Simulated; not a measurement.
The calculation used an electronic-structure code, DFT PBE, scalar-relativistic, plane waves, PAW. All cells share a 420 eV cutoff and Γ-centred k meshes spaced about 0.3 Å⁻¹ or finer (0.25 for metals, 2π included). No spin polarisation.

All energies are static (0 K, no zero-point motion).

Two relaxed structures of AlIn7:

A. Space group P-6m2 (No. 187), hexagonal, a = 3.328 Å, c = 22.046 Å. Al has 6 In at 3.11 Å and 6 Al at 3.33 Å; around In on a site of symmetry 3m lie 3 Al at 3.11 Å and 9 In at 3.33–3.44 Å; around In on a second site of symmetry 3m lie 12 In at 3.33–3.45 Å; In on a third site of symmetry 3m has 12 In at 3.33–3.45 Å; In on a site of symmetry -6m2 is surrounded by 12 In at 3.33–3.44 Å.

B. Space group P-6m2 (No. 187), hexagonal, a = 6.689 Å, c = 5.452 Å. Al has 12 In at 3.32–3.34 Å; In on a site of symmetry mm2 is surrounded by 10 In at 3.34–3.35 Å and 2 Al at 3.34 Å; In on a second site of symmetry mm2 has 10 In at 3.27–3.42 Å and 2 Al at 3.32 Å; In on a site of symmetry -6m2 has 12 In at 3.34 Å.

Question: Which arrangement of the elements on these sites is preferred, and by what margin?

Answer: A is lower, by 15 meV/atom. The two share one framework of sites and differ in which element sits where. A has Al and In ordered on hcp sites, space group P-6m2 (No. 187), 26.4 Å³/atom and no gap on its mesh; B has Al and In ordered on hcp sites, space group P-6m2 (No. 187), 26.4 Å³/atom and no gap. Counting all near atoms (those within 1.25 times the shortest distance at each site), A and B both have Al 12, In 12. Even the lower one lies +0.06 eV/atom against the reference forms of the elements (uncorrected), so neither is stable at this level. Both come from invented guesses. The lowest form computed isn't among them: it has Al and In ordered on fcc sites, space group P4/nmm (No. 129), 26.1 Å³/atom and lies 27 meV/atom below the best shown.

The k mesh leaves some 4 meV/atom of noise in the energy of each metallic cell.

Cost: 12 of the runs behind this (PBE cell relaxation; inputs of 8 to 16 atoms) took 31 s to 20 min of wall time each (median 1.9 min), on one thread of AMD EPYC (Zen 3). Launch command: `dft run input.yaml --threads 1 --pin off --max-ram 2560MiB --backend cpu --events-out ev --progress --plain --runs-dir out`. The hosts were shared with other jobs. The program was a development build.
